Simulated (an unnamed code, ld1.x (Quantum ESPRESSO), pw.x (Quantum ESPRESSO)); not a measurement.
## tin (Sn): does the ultrasoft potential hold in the solid?

| Item | Value |
| --- | --- |
| Element | tin (Sn) |
| Generator | ld1.x (Quantum ESPRESSO) 7.5 |
| Type | ultrasoft |
| Functional | PBEsol |
| Relativity | scalar-relativistic |
| Frozen core | [Kr] 4d10 |
| Valence charge | 4 |
| Reference configuration | 5s2 5p0 (charge +2) |
| Partial waves | 5s (bound): rcut 1.95, rcutus 2.15 bohr; 5s channel at -1.3 Ry: rcut 1.95, rcutus 2.15 bohr; 5p (bound, empty): rcut 1.80, rcutus 2.15 bohr; 5p channel at -0.6 Ry: rcut 1.80, rcutus 2.15 bohr; 5d channel at 0.3 Ry: rcut 1.36, rcutus 1.44 bohr; 5d channel at 1.8 Ry: rcut 1.36, rcutus 1.44 bohr |
| Local potential | all-electron potential smoothed inside 1.80 bohr (lloc = -1) |
| Core correction | a·sin(br)/r model core inside 1.75 bohr |
| Augmentation charge | built from norm-conserving waves at rcut, not smoothed further |

Atomic tests: cutoffs needed: 6 Ry and 10 Ry (the cutoffs (Ry, on a coarse ladder) from which the occupation-weighted sum of valence levels, in a spherical-Bessel basis at the reference potential, stays within 10 and 1 mRy of its value at 400 Ry); ghost test: ghost state, extra bound levels that the all-electron valence spectrum of the same l lacks: d at -31.4 eV; a true bound ghost makes a file unfit for plane-wave use (spherical-Bessel basis up to 400 Ry, 20 bohr box); largest excitation error: -131 meV (all-electron minus pseudo) for 5s1 5p0, out of 7 test configurations.

Crystal test: sc Sn in pw.x 7.5, no spin, 11³ k-points, Fermi–Dirac smearing 0.01 Ry, cutoffs 40/640 Ry. The lattice is a test structure that the element need not adopt, and mesh and smearing are coarse.

pw.x input:

```
&control
  calculation='scf', prefix='x', pseudo_dir='./', outdir='./tmp', tstress=.true., disk_io='none'
/
&system
  ibrav=0, nat=1, ntyp=1, ecutwfc=40, ecutrho=640, nbnd=9,
  occupations='smearing', smearing='fd', degauss=0.01
/
&electrons
  conv_thr=1e-09, mixing_beta=0.4, electron_maxstep=70
/
ATOMIC_SPECIES
Sn 1.0 Sn.UPF
CELL_PARAMETERS angstrom
  3.04689283 0.00000000 0.00000000
  0.00000000 3.04689283 0.00000000
  0.00000000 0.00000000 3.04689283
ATOMIC_POSITIONS crystal
Sn 0.0000 0.0000 0.0000
K_POINTS automatic
11 11 11 0 0 0
```

```bash
pw.x < Sn.scf.in > Sn.scf.out
```

Task: How does the run end?

Result: Failed: no self-consistency to 1e-9 Ry within 70 iterations. Note: ghost state, extra bound levels that the all-electron valence spectrum of the same l lacks: d at -31.4 eV. A true bound ghost makes a file unfit for plane-wave use. The logarithmic derivative shows an extra or strongly shifted pseudo pole above the reference energy (d near 0.89 Ry). The log shows:

```
     charge density cutoff     =     640.0000  Ry
     scf convergence threshold =      1.0E-09
     Exchange-correlation= PBESOL
     number of k points=    56  Fermi-Dirac smearing, width (Ry)=  0.0100
     iteration #  1     ecut=    40.00 Ry     beta= 0.40
     total energy              =     -12.27512404 Ry
     estimated scf accuracy    <       0.21683744 Ry
     iteration #  2     ecut=    40.00 Ry     beta= 0.40
     negative rho (up, down):  2.350E-04 0.000E+00
     total energy              =     -12.24710679 Ry
     estimated scf accuracy    <       0.06567268 Ry
     iteration #  3     ecut=    40.00 Ry     beta= 0.40
     negative rho (up, down):  1.849E-01 0.000E+00
     total energy              =     -13.24919105 Ry
     estimated scf accuracy    <       0.20062920 Ry
     iteration #  4     ecut=    40.00 Ry     beta= 0.40
     negative rho (up, down):  1.451E+01 0.000E+00
     total energy              =     -22.59132903 Ry
     estimated scf accuracy    <      93.25455862 Ry
     [... 62 iterations left out ...]
     iteration # 67     ecut=    40.00 Ry     beta= 0.40
     negative rho (up, down):  2.209E+01 0.000E+00
     total energy              =     -14.94491027 Ry
     estimated scf accuracy    <      77.09230022 Ry
     iteration # 68     ecut=    40.00 Ry     beta= 0.40
     negative rho (up, down):  1.277E+01 0.000E+00
     total energy              =     -14.40380829 Ry
     estimated scf accuracy    <       0.00165697 Ry
     iteration # 69     ecut=    40.00 Ry     beta= 0.40
     negative rho (up, down):  2.112E+01 0.000E+00
     total energy              =     -15.23597165 Ry
     estimated scf accuracy    <      80.66350258 Ry
     iteration # 70     ecut=    40.00 Ry     beta= 0.40
     negative rho (up, down):  1.350E+01 0.000E+00
     total energy              =     -15.30869318 Ry
     estimated scf accuracy    <       0.91334250 Ry
     convergence NOT achieved after  70 iterations: stopping
     Message from routine punch:
     Nothing written, as per user request (disk_io='none')
```
